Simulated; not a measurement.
Computed with an electronic-structure code, DFT PBE, scalar-relativistic, plane waves, PAW. Settings: cutoff 420 eV, Γ-centred meshes spaced at most about 0.3 Å⁻¹, and about 0.25 Å⁻¹ or finer for metals (2π included), Gaussian smearing. No spin polarisation.

These are static total energies at zero pressure.

Task: Which of these relaxed structures of Li2TaO2 is the lowest in energy?
A.

Space group P-3m1 (No. 164). a = 2.865 Å, b = 2.865 Å, c = 8.214 Å, α = 90.00°, β = 90.00°, γ = 120.00°
```csv
atom,site,symmetry,x,y,z
Li,2d,3m.,0.6667,0.3333,0.3058
Ta,1a,-3m.,0.0000,0.0000,0.0000
O,2d,3m.,0.6667,0.3333,0.8188
```

B.

Space group P6/mmm (No. 191). a = 3.919 Å, b = 3.919 Å, c = 3.661 Å, α = 90.00°, β = 90.00°, γ = 120.00°
| atom | site | symmetry | x | y | z |
| --- | --- | --- | --- | --- | --- |
| Li | 2d | -6m2 | 0.3333 | 0.6667 | 0.5000 |
| Ta | 1a | 6/mmm | 0.0000 | 0.0000 | 0.0000 |
| O | 2c | -6m2 | 0.3333 | 0.6667 | 0.0000 |

Result: A. The other, B, lies 0.51 eV/atom higher. Counting O atoms around Li and Ta (those within 1.25 times the shortest such distance or 1.15 times the sum of covalent radii): A has Li 3, Ta 6; B has Li 2, Ta 6. Both come from invented guesses.

No dispersion correction is applied, so the spacing and binding between layers, chains or molecules are poorly described (P-3m1), and this can change margins and order among such cells. These runs have no spin–orbit coupling, which can matter for Ta. In P-3m1, P6/mmm an odd number of electrons in the primitive cell allows no gap without spin; a larger cell or a magnetic state could open one. A magnetic state wasn't ruled out in cells without spin, among them P-3m1, P6/mmm. Cells relaxed within their symmetry can be saddle points. Some types were kept out of the candidates beforehand, so the set may lack a known form.
